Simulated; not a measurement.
Input

```yaml
crystal:
  lattice:
    - [2.5750367205, 0.0, 0.0]
    - [-1.2875183603, 2.2300472156, 0.0]
    - [0.0, 0.0, 9.9695731836]
  atoms:
    - { symbol: P, position: [1.0, 1.0, 1.0] }
    - { symbol: P, position: [1.0, 1.0, 0.5] }
    - { symbol: P, position: [0.3333333333, 0.6666666667, 0.25] }
    - { symbol: P, position: [0.6666666667, 0.3333333333, 0.75] }
hamiltonian:
  xc: r2scan
  pseudopotentials:
    kind: paw
    paw:
      P: "pseudopotentials/P.paw"
basis:
  ecutwfc: 500
  fft_grid_basis: typed
kpoints:
  mp_grid: { grid: [16, 16, 4], shift: [0, 0, 0] }
magnetization:
  spin_polarized: false
scf:
  occupations: { method: fermi_dirac, width: 0.1 }
  lower_state_search: "off"
output:
  stress: true
```

and its output:

```
Engine: dft, x86_64-unknown-linux-gnu
Pseudopotentials: kind: paw
Pseudopotential: P, paw, valence charge 5, recommended cutoff 500 eV (meta_gga) 
Functional definition: r2SCAN
  parameter k0 = 0.174
  parameter k1 = 0.065
  parameter a1 = 4.9479
  exchange = r2scan_x(k0 = k0, k1 = k1, a1 = a1)
  correlation = r2scan_c
Crystal: 4 atoms, lattice volume = 57.250 Å³
Basis set: ecut = 500 eV, 1465 PW (Γ), exchange–correlation on 80×80×300 points (64 copies of the dense FFT grid, shifted against one another)
Bands: 14, of which v1, the nominal top of the filled ones, is band 10 counted from 1 (9 counted from 0)
Symmetry: 24 space group operations
Space group: P63/mmc (ITA 194), of the structure as read, at distance tolerance 3.9e-5 Å
k-points: 90 of 1024
Non-local potential: P, projectors of the file, l = 0: 2, l = 1: 2, l = 2: 2
PAW form: soft (Blöchl's): semilocal exchange-correlation on the pseudo side does not see the compensation charge
PAW frozen core: P, regenerated for the run's functional (the file was generated under x = pbe(κ = 0.804, μ = 0.2195149727645171), c = pbe(β = 0.06672455060314922))
PAW one-centre angular grid: P, 302 points (default); XC on 160 Gauss nodes
Initial density: superposition of atomic densities (neutral atoms: chi_scale 0, normalization atom), corrected by the library's trained network
Initial wavefunctions: pseudopotential atomic-orbital guess
Functional: x = r2scan, c = r2scan; τ floored in thin density (d = 2e-4 eV/Å³)
SCF iter   1: F=-3032.499352 eV  HF=-3032.453827 eV  |F-HF|=4.55e-2  |Δ(HF+E_count)|=         —  Δρ=4.47e-3  dr2=8.80e-3  dr2_τ=1.08e-2  ethr=1.77e-3  ⟨swp⟩=6.7  Hψ=19484  notcnv=0  defer=13
automatic band count: the SCF goes on with 18 bands, as 14 were too few: the levels above may hold too much charge
SCF iter   2: F=-3032.505010 eV  HF=-3032.504498 eV  |F-HF|=5.12e-4  |Δ(HF+E_count)|=   5.07e-2  Δρ=2.71e-3  dr2=2.86e-3  dr2_τ=1.69e-4  ethr=4.40e-5  ⟨swp⟩=2.0  Hψ=4228  notcnv=0  defer=92
SCF iter   3: F=-3032.505323 eV  HF=-3032.505332 eV  |F-HF|=8.69e-6  |Δ(HF+E_count)|=   8.34e-4  Δρ=5.67e-4  dr2=2.55e-4  dr2_τ=7.93e-6  ethr=1.43e-5  ⟨swp⟩=2.1  Hψ=2751  notcnv=0  defer=92
SCF iter   4: F=-3032.505300 eV  HF=-3032.505401 eV  |F-HF|=1.01e-4  |Δ(HF+E_count)|=   6.91e-5  Δρ=3.32e-4  dr2=1.76e-4  dr2_τ=4.94e-6  ethr=1.27e-6  ⟨swp⟩=2.4  Hψ=2587  notcnv=0  defer=92
SCF iter   5: F=-3032.505398 eV  HF=-3032.505393 eV  |F-HF|=4.49e-6  |Δ(HF+E_count)|=   7.70e-6  Δρ=2.07e-4  dr2=3.36e-5  dr2_τ=3.34e-6  ethr=8.80e-7  ⟨swp⟩=2.2  Hψ=2398  notcnv=0  defer=92
SCF iter   6: F=-3032.505411 eV  HF=-3032.505411 eV  |F-HF|=8.14e-7  |Δ(HF+E_count)|=   1.71e-5  Δρ=4.32e-5  dr2=7.65e-7  dr2_τ=2.75e-7  ethr=1.68e-7  ⟨swp⟩=2.6  Hψ=2427  notcnv=0  defer=92
SCF iter   7: F=-3032.505412 eV  HF=-3032.505412 eV  |F-HF|=1.25e-8  |Δ(HF+E_count)|=   1.04e-6  Δρ=4.28e-6  dr2=6.93e-9  dr2_τ=1.28e-9  ethr=5.00e-10  ⟨swp⟩=3.0  Hψ=5929  notcnv=0
SCF 1 converged in 7 iterations: F = -3032.505412 eV  dr2 = 6.93e-9
SCF converged after 7 iterations
Free energy (F): -3032.505412 eV
Harris-Foulkes:  -3032.505412 eV  (|F-HF|=1.25e-8)
Internal energy: -3032.451116 eV  (E = F + TS)
E sigma→0 (E₀):  -3032.478264 eV
Entropy (-TS):   -0.054296 eV (-13.574 meV/atom)
Fermi energy:    11.380898 eV
--- Per-component energies (eV) ---
  E_band       = 89.328730
  E_kinetic    = 279.933345
  E_local      = -70.529097  (includes V_loc(G=0)·N_el)
  E_nonlocal   = 132.212459
  E_hartree    = 13.819454
  E_xc         = -232.599710
  E_vxc        = -261.979914  (∫ρ·V_xc dr)
  E_paw        = -2302.604437  (= ΣΔE_a)
  E_vpaw       = -31.193736  (= ΣTr[D̂ρ^β])
  E_aug_tail   = 0.000003  (compensation charges beyond the density's cutoff)
  E_vtau       = 13.246263  (kinetic-family band-sum trace: ∫τ·v_τ [+ j·A + Jᵃ·Aᵃ] dr)
  E_ewald      = -852.319764
  E_core_change = -0.363369  (= ΣΔE_core)
  E_smearing   = -0.054296  (= −TS)
  E_closure    = 0.000000  (closes the sum)
  Σ components = -3032.505412   (vs F -3032.505412, Δ=0.00e0)
--- Stress (GPa, compression-positive) ---
        3.675742       0.000000       0.000000
        0.000000       3.675742      -0.000000
        0.000000      -0.000000       3.505441
  P = ⅓ Tr σ = 3.6190 GPa (36.190 kbar)
```

Command:

```sh
dft run input.yaml --threads 1 --pin off --max-ram 3584MiB --backend cpu --events-out ev --progress --plain --runs-dir out
```

On 1 thread of Intel(R) Xeon(R) Platinum 8259CL CPU @ 2.50GHz (Skylake/Cascade Lake) (shared host) this took about 16 s of wall time and 16 s of CPU time.
